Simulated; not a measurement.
Computed with DFT PBE, scalar-relativistic, plane waves, PAW. Cutoff 420 eV, Γ-centred meshes of about 0.25 Å⁻¹ or finer for metals and 0.3 Å⁻¹ for insulators (2π included), Gaussian smearing. Collinear spin where magnetic atoms keep a moment.

These are static total energies at zero pressure.

Compare these two cells of Co2Si, each relaxed at this level.

A. (ferromagnetic moments up to 1.1 μB)

```xyz
9
Lattice="5.8152 0.0000 0.0000 -2.9076 5.0361 0.0000 0.0000 0.0000 3.4689" Properties=species:S:1:pos:R:3 pbc="T T T"
Co    1.4713    0.0000    0.0000
Co    2.1720    3.7619    0.0000
Co   -0.7357    1.2742    0.0000
Co    3.4439    0.0000    1.7345
Co    1.1857    2.0537    1.7345
Co   -1.7219    2.9825    1.7345
Si    2.9076    1.6787    0.0000
Si    0.0000    3.3574    0.0000
Si    0.0000    0.0000    1.7345
```

B. (ferromagnetic moments up to 0.8 μB)

```xyz
3
Lattice="-1.3679 1.3679 4.3084 1.3679 -1.3679 4.3084 1.3679 1.3679 -4.3084" Properties=species:S:1:pos:R:3 pbc="T T T"
Co    0.0000    0.0000    2.9829
Co    0.0000    0.0000    5.6339
Si    0.0000    0.0000    0.0000
```

Question: Which would you expect to be lower, and how large is the difference?

Answer: A is lower, by 27 meV/atom. A has the Fe2P type, space group P-62m (No. 189), 11.3 Å³/atom and no gap on its mesh; B has Co and Si ordered on bcc sites, space group I4/mmm (No. 139), 10.7 Å³/atom and no gap. Counting Si atoms around Co (those within 1.25 times the shortest such distance or 1.15 times the sum of covalent radii; a slash parts the counts of unlike sites), A has Co 4/5 and B has Co 4. The lower one is the more open, so pressure narrows the difference. Both come from trial cells of a structure search, whose lowest cell (Pnma, 10.6 Å³/atom) lies 99 meV/atom below the lower of the two. The part of the Crystallography Open Database at hand lists Co2Si in space group No. 62, which no cell shown has.

For metals, differences of a few meV/atom aren't resolved. Another magnetic order may lie lower. Cells relaxed within their symmetry can be saddle points. Some structure types and database cells were kept out of the candidates from the start, so a known form may be missing.

The preference for A probably comes from how it distributes the silicon. In the Fe2P-type cell each Si is surrounded by Co alone, which suits a metal-rich silicide where Co d–Si p bonding supplies much of the cohesion. The bcc-type ordering in B instead places Si atoms next to each other in square layers, at distances too long for a proper Si–Si bond, so these contacts take the place of Co–Si ones with little gain. The larger moments in A fit its more open packing, since narrower d bands favour exchange splitting, and this may add to its advantage; the total energies don't separate the two contributions.

The order of A and B says little about the ground state. The Pnma cell lies 99 meV/atom below A and shares its space group with the database entry, in keeping with the orthorhombic structure known for Co2Si. At 10.6 Å³/atom it is also the densest of the three, so moderate pressure should not favour either A or B over it.

Run times: 3 of the runs behind this (PBE cell relaxation; inputs of 3 to 12 atoms) needed 3.9 to 7.5 min of wall time each, on 1 to 4 threads of Arm Neoverse V2. Launch command of the longest: `dft run input.yaml --threads 1 --pin off --max-ram 2560MiB --backend cpu --events-out ev --progress --plain --runs-dir out`. The hosts were shared with other jobs. The program was a development build.
